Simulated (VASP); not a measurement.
# HfSiO₄: on-the-fly training of a machine-learned force field

HfSiO₄, I4_1/amd (no. 141), 24 atoms in the cell. PBE, machine-learned force field (on-the-fly training); PAW potentials Hf, Si, O (PBE set).

Atoms in the training cell: 24; Temperature the field is meant for (K): 300; Ensemble of the training: NVT, Langevin, temperature ramp.

## Input

INCAR:
```
  PREC = Normal
  ENCUT = 520
  EDIFF = 1E-6
  ISMEAR = 0
  SIGMA = 0.05
  ALGO = Normal
  LREAL = Auto
  LASPH = True
  NELM = 80
  NELMIN = 4
  LWAVE = False
  LCHARG = False
  GGA = PE
  KPAR = 4
  IBRION = 0
  NSW = 3000
  POTIM = 1.5
  TEBEG = 150
  TEEND = 390
  ISYM = 0
  MDALGO = 3
  LANGEVIN_GAMMA = 10 10 10
  ISIF = 2
  RANDOM_SEED = 446845 0 0
  ML_LMLFF = True
  ML_MODE = train
  NWRITE = 0
  ML_MCONF = 600
  ML_MB = 1200
```

KPOINTS:
```
k-points
0
Monkhorst-Pack
  2 2 2
```

POSCAR:
```
HfSiO4
1.0
    6.572500000000      0.000000000000      0.000000000000
    0.000000000000      6.572500000000      0.000000000000
    0.000000000000      0.000000000000      5.963200000000
Hf Si O
4 4 16
Direct
   -0.007320788972     -0.012090002242     -0.002498943072
    0.503838222029      0.510370907866      0.501103834176
   -0.005045087749      0.492835782226      0.257533664181
    0.514923846722      0.002490091525      0.737590602388
   -0.008747951666      0.014606488450      0.502041344652
    0.484187433922      0.499235941945     -0.011704044541
    0.494255262740     -0.004454978988      0.242822846408
    0.005051762377      0.499424091546      0.744069312537
    0.319239561749      0.507575704591      0.163668372303
    0.813156324446     -0.008953190013      0.678457762025
    0.488228965416      0.815688881497      0.429818804591
   -0.002778283006      0.305933535138      0.926213647064
    0.174537316987     -0.012371627961      0.682461729264
    0.674372803914      0.510683570342      0.187410098496
    0.481762038563      0.186984249854      0.419114844772
    0.000301777590      0.684898314120      0.910192992472
    0.313369098300     -0.002335093478      0.079479372134
    0.804714635454      0.506737544902      0.558742452746
   -0.003024336791      0.176827365522      0.334376716752
    0.505187186913      0.706699155598      0.826258777627
    0.692213893347      0.007674548889      0.063696449531
    0.183860714066      0.512327627549      0.565810020474
    0.501723540795      0.315306252168      0.825929760795
   -0.003331232334      0.814109096489      0.322238772089
```

Commands:
```
cat potpaw_PBE.64/Hf/POTCAR potpaw_PBE.64/Si/POTCAR potpaw_PBE.64/O/POTCAR > POTCAR
# POSCAR: the crystal's sites, moved at random by about 0.06 A along each axis
mpirun -np 4 vasp_std > vasp.out
cp ML_ABN ../ML_AB.train
```

## Result

- MD steps with a DFT calculation: 20
- MD steps: 3000
- Force error on the training data while learning (meV/Å): 26.0
- Energy error on the training data while learning (meV/atom): 0.184
- Last threshold of the force error (eV/Å): 0.0443

Errors on the training data as learning went on:

| MD step | Energy (meV/atom) | Forces (meV/Å) | Stress (kbar) |
|---|---|---|---|
| 1 | 6.819 | 588.7 | 106.41 |
| 2 | 0.096 | 263.7 | 0.20 |
| 3 | 0.040 | 133.0 | 0.37 |
| 4 | 0.091 | 81.8 | 0.54 |
| 5 | 0.096 | 62.1 | 0.59 |
| 6 | 0.110 | 55.2 | 0.62 |
| 7 | 0.101 | 52.3 | 0.60 |
| 8 | 0.181 | 58.9 | 0.72 |
| 9 | 0.240 | 57.9 | 0.69 |
| 10 | 0.201 | 55.8 | 0.54 |
| 11 | 0.150 | 51.2 | 0.47 |
| 12 | 0.133 | 50.6 | 0.46 |
| 22 | 0.160 | 44.8 | 0.50 |
| 691 | 0.151 | 25.3 | 0.47 |
| 3000 | 0.184 | 26.0 | 0.50 |

DFT calculations in each fifth of the run: 17, 1, 0, 0, 2.

ML_LOGFILE:
```
ML_LOGFILE 0.2.5

* MEMORY INFORMATION ********************

Estimated memory consumption for ML force field generation (MB):

Persistent allocations for force field  :    616.7
|
|-- CMAT for basis  :    118.0
|-- SINV for basis  :     19.7
|-- FMAT for basis  :    364.2
|-- DESC for basis  :     20.0
|-- DESC product matrix  :      9.8

Persistent allocations for ab initio data     :      1.4
|
|-- Ab initio data  :      1.3
|-- Ab initio data (new)  :      0.1

Temporary allocations for sparsification  :    124.8
|
|-- SVD matrices  :    124.7

Other temporary allocations  :     90.8
|
|-- Descriptors  :     13.5
|-- Regression  :     62.9
|-- Prediction  :     14.4

Total memory consumption  :    863.2

********************

* MACHINE LEARNING SETTINGS ********************

General settings
------------------------------------------------------------
Machine learning operation mode in strings (supertag)  :         train (I) ML_MODE
Machine learning operation mode  :             0     ML_ISTART
Machine learning force field type  :        kernel     ML_TYPE
Controls the verbosity of the output at each MD step when machine learning is used  :             1     ML_OUTPUT_MODE
[... 406 lines left out ...]

Program part                                         system clock (sec)       cpu time (sec)
---------------------------------------------------|--------------------|-------------------
Setup (file I/O, parameters,...)                   |              0.380 |              0.359
Descriptor and design matrix                       |              4.776 |              4.703
Sparsification of configurations                   |              0.126 |              0.126
Regression                                         |              1.113 |              1.086
Prediction                                         |            145.241 |            143.119
---------------------------------------------------|--------------------|-------------------
TOTAL                                              |            151.636 |            149.393

********************
```

Limits: These errors are on the data that the field was fitted to, not on fresh structures.

VASP 6.6.1 took 340 s on 4 cores (Intel Xeon 6975P-C (Granite Rapids)), a shared host.
